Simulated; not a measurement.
**Equation of state of caesium, hcp**

Computed with an electronic-structure code, DFT, PBE, plane waves (420 eV) with PAW, scalar-relativistic.

The cell is scaled uniformly from the relaxed one, with fractional coordinates and shape fixed. Energies are extrapolated to zero smearing, pressures are those at the given smearing. Magnetic state: spin not included.

| V (Å³/atom) | E − E₀ (meV/atom) | P (GPa) |
| --- | --- | --- |
| 102.815 | 14.1 | 0.32 |
| 107.489 | 6.2 | 0.20 |
| 112.162 | 1.7 | 0.10 |
| 116.836 | 0.0 | 0.01 |
| 121.509 | 0.7 | -0.06 |
| 126.182 | 3.3 | -0.12 |
| 130.856 | 7.6 | -0.17 |

Problem. Fit a third-order Birch-Murnaghan equation.

Solution. V₀ = 117.74 Å³/atom, B₀ = 2.0 GPa, B₀′ = 3.4.

Timing: 7 timed runs behind this (PBE equation of state; inputs of 2 atoms) took 6 to 8.9 s of wall time each (median 6.8 s), on one thread (processor not recorded). The program was a development build.
